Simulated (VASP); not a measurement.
MgTe in VASP 6.6.1, single-point calculation

INCAR

```
ISMEAR = -1
NSW = 0
ISIF = 2
EDIFF = 1E-7
NELM = 88
SIGMA = 0.02
NBANDS = 11
IBRION = -1
ENCUT = 520
LASPH = .TRUE.
LWAVE = .FALSE.
LREAL = .FALSE.
LCHARG = .FALSE.
PREC = Accurate
GGA = PS
```

KPOINTS

```
KPOINTS created by Atomic Simulation Environment
0
Gamma
8 8 8
0 0 0
```

POSCAR

```
Mg Te
 1.0000000000000000
    -0.0384613230000000    3.2269813376999998    3.2269813376999998
     3.2269813376999998   -0.0384613230000000    3.2269813376999998
     3.2269813376999998    3.2269813376999998   -0.0384613230000000
 Mg  Te
   1   1
Cartesian
 -0.0070260155491519 -0.0070260155491519 -0.0070260155491519
  1.6109013536491523  1.6109013536491523  1.6109013536491525
```

The recommended PBE PAW datasets give the neutral cell 8 valence electrons.

Command

```
mpirun -np 1 vasp_std
```

Question: How does this run end, and what does it give?

Answer: It converged. Results: gap between bands v and c on the k mesh 2.17 eV; least direct gap on the k mesh 2.17 eV; pressure -0.8 GPa. Band v is the last that the valence electrons fill when counted band by band, and c is the next.

OSZICAR

```
N       E                     dE             d eps       ncg     rms          rms(c)
DAV:   1     0.213586387689E+02    0.21359E+02   -0.29222E+03  1430   0.538E+02
DAV:   2    -0.552285467395E+01   -0.26881E+02   -0.25875E+02  1702   0.814E+01
DAV:   3    -0.708457822598E+01   -0.15617E+01   -0.15590E+01  1781   0.215E+01
DAV:   4    -0.710831010370E+01   -0.23732E-01   -0.23731E-01  1745   0.312E+00
DAV:   5    -0.710878714613E+01   -0.47704E-03   -0.47704E-03  1731   0.411E-01    0.270E+00
DAV:   6    -0.692010128303E+01    0.18869E+00   -0.32133E-01  1505   0.189E+00    0.172E+00
DAV:   7    -0.688630268069E+01    0.33799E-01   -0.19166E-01  1631   0.153E+00    0.867E-01
DAV:   8    -0.688725198727E+01   -0.94931E-03   -0.90263E-03  1553   0.448E-01    0.143E-01
DAV:   9    -0.688715263044E+01    0.99357E-04   -0.51164E-04  1652   0.104E-01    0.803E-02
DAV:  10    -0.688722195404E+01   -0.69324E-04   -0.11109E-04  1601   0.506E-02    0.219E-02
DAV:  11    -0.688721709153E+01    0.48625E-05   -0.21572E-05  1657   0.162E-02    0.505E-03
DAV:  12    -0.688721775011E+01   -0.65858E-06   -0.15124E-06  1604   0.636E-03    0.550E-03
DAV:  13    -0.688721775006E+01    0.48715E-10   -0.12274E-07  1721   0.163E-03
   1 F= -.68872178E+01 E0= -.68872178E+01  d E =-.128437E-11
```

Standard output (part)

```
POSCAR found type information on POSCAR MgTe
 POSCAR found :  2 types and       2 ions
 LDA part: xc-table for (Slater+PW92), standard interpolation
 POSCAR, INCAR and KPOINTS ok, starting setup
 WAVECAR not read
 entering main loop
```

On sound settings PBE gives a gap of 2.28 eV on its mesh and a pressure of 0.2 GPa for the intended cell.

Cost: the VASP run behind this (2 atoms in its input) took 32 s of wall time on one MPI rank of Intel Xeon Platinum 8488C. The host was shared with other jobs.
